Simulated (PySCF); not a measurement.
The system is O2C2H4, in a box.

```
O C H
1.0
    12.00000    0.00000    0.00000
     0.00000   12.00000    0.00000
     0.00000    0.00000   12.00000
O C H
2 2 4
Direct
  0.44780 0.48510 0.39169
  0.43860 0.43574 0.60797
  0.51975 0.52484 0.44905
  0.52465 0.50394 0.57190
  0.58572 0.57875 0.41353
  0.60682 0.46741 0.59052
  0.52302 0.58554 0.61398
  0.39535 0.41796 0.54215
```

Base run:

- Program: PySCF 2.14.0
- Functional: WC
- Potentials or basis: cc-pvdz (all-electron)
- k mesh: 1 × 1 × 1
- Occupations: fixed
- Spin: no spin polarisation

Its results: gap between the frontier levels 4.15 eV.

Task: After a change of settings the same cell gave: gap between the frontier levels 5.49 eV. Which change was it?
A. functional from WC to PBE
B. functional from WC to MN15-L; dispersion from none to D3
C. functional from WC to M06-L; dispersion from none to D4

Result: B.

Caveats: this is a molecule in a periodic box at the Γ point, so its band gap is the HOMO-LUMO gap; the basis of atomic orbitals isn't converged, which shifts pressures, moduli and gaps.

Cost: 4 timed runs behind this (inputs of 8 atoms) needed 15 to 27 s of wall time each, on 2 threads of Intel Xeon at 2.7 GHz. The hosts were shared with other jobs.
